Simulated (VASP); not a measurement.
Crystal: Al3InN4.

```
In Al N
1.0
    -3.23611    0.00000    0.00000
     0.00000    5.60511    0.00000
     1.61806   -2.80255   -5.18938
In Al N
1 3 4
Direct
  0.75036 0.41702 0.50071
  0.25036 0.91702 0.50071
  0.00036 0.33369 0.00071
  0.50036 0.83369 0.00071
  0.55964 0.22631 0.11929
  0.05964 0.72631 0.11929
  0.80964 0.14298 0.61929
  0.30964 0.64298 0.61929
```

The cell comes from a database or a generator and needn't be the stable form of this composition.

| Property | Result |
| --- | --- |
| Program | VASP 6.6.1 |
| Task | relaxation of cell and atoms |
| Functional | PBEsol |
| Potentials or basis | VASP PAW PBE potentials, release 64 (In_d, Al, N) |
| Cutoff | 600 eV |
| k mesh | 4 × 2 × 4 |
| Occupations | gaussian, width 0.02 eV |
| Spin | no spin polarisation |

At the start: pressure 2.3 GPa; volume 11.77 Å³/atom.

Task: Where does the relaxation end?

Result: Over 22 steps the energy falls by 134.6 meV/atom and the volume is 11.62 Å³/atom (-1.2 %); space group Cm (No. 8, to 0.05 Å).

Step by step:
```csv
step,energy change (eV),largest force (eV/Å),pressure (GPa),volume (Å³)
1,0.0000,4.9069,2.30,94.13
2,-0.8757,1.3043,-5.83,96.44
3,-0.9895,0.4496,-4.83,95.82
4,-1.0319,0.3305,3.66,91.30
5,-1.0502,0.3313,0.48,92.86
6,-1.0621,0.2289,0.20,92.94
7,-1.0636,0.3575,0.08,92.99
8,-1.0721,0.1443,-0.18,93.11
9,-1.0737,0.1325,-0.35,93.19
10,-1.0753,0.0849,0.26,92.88
11,-1.0753,0.0860,0.27,92.87
12,-1.0761,0.0378,-0.02,92.99
13,-1.0762,0.0433,-0.07,93.02
14,-1.0765,0.0206,-0.01,92.99
15,-1.0765,0.0268,-0.01,92.98
16,-1.0766,0.0179,0.03,92.97
17,-1.0766,0.0270,0.04,92.96
18,-1.0766,0.0118,0.00,92.98
19,-1.0766,0.0123,-0.03,92.99
20,-1.0767,0.0064,0.01,92.98
21,-1.0767,0.0059,0.01,92.98
22,-1.0767,0.0032,0.00,92.98
```

Final structure:
```
In Al N
1.0
    -3.20875    0.00000    0.00000
     0.00000    5.57082   -0.01983
     1.60437   -2.76700   -5.19172
In Al N
1 3 4
Direct
  0.74808 0.41873 0.49616
  0.25142 0.91521 0.50284
  0.99381 0.32626 0.98762
  0.50454 0.83738 0.00909
  0.54428 0.21388 0.08856
  0.06235 0.72445 0.12470
  0.81045 0.12022 0.62090
  0.32507 0.68387 0.65014
```

Caveat: the k mesh is coarse (spacing up to 0.64 Å⁻¹), so the values aren't converged; the PAW data sets were made with another functional, which shifts forces and pressure a little.

The PBEsol cell relaxation behind this (8 atoms in its input) took 5.7 min of wall time on 2 MPI ranks of Intel Xeon Platinum 8488C (Sapphire Rapids). Launch command: `mpirun -np 2 vasp_std > vasp.out`. The host was shared with other jobs.
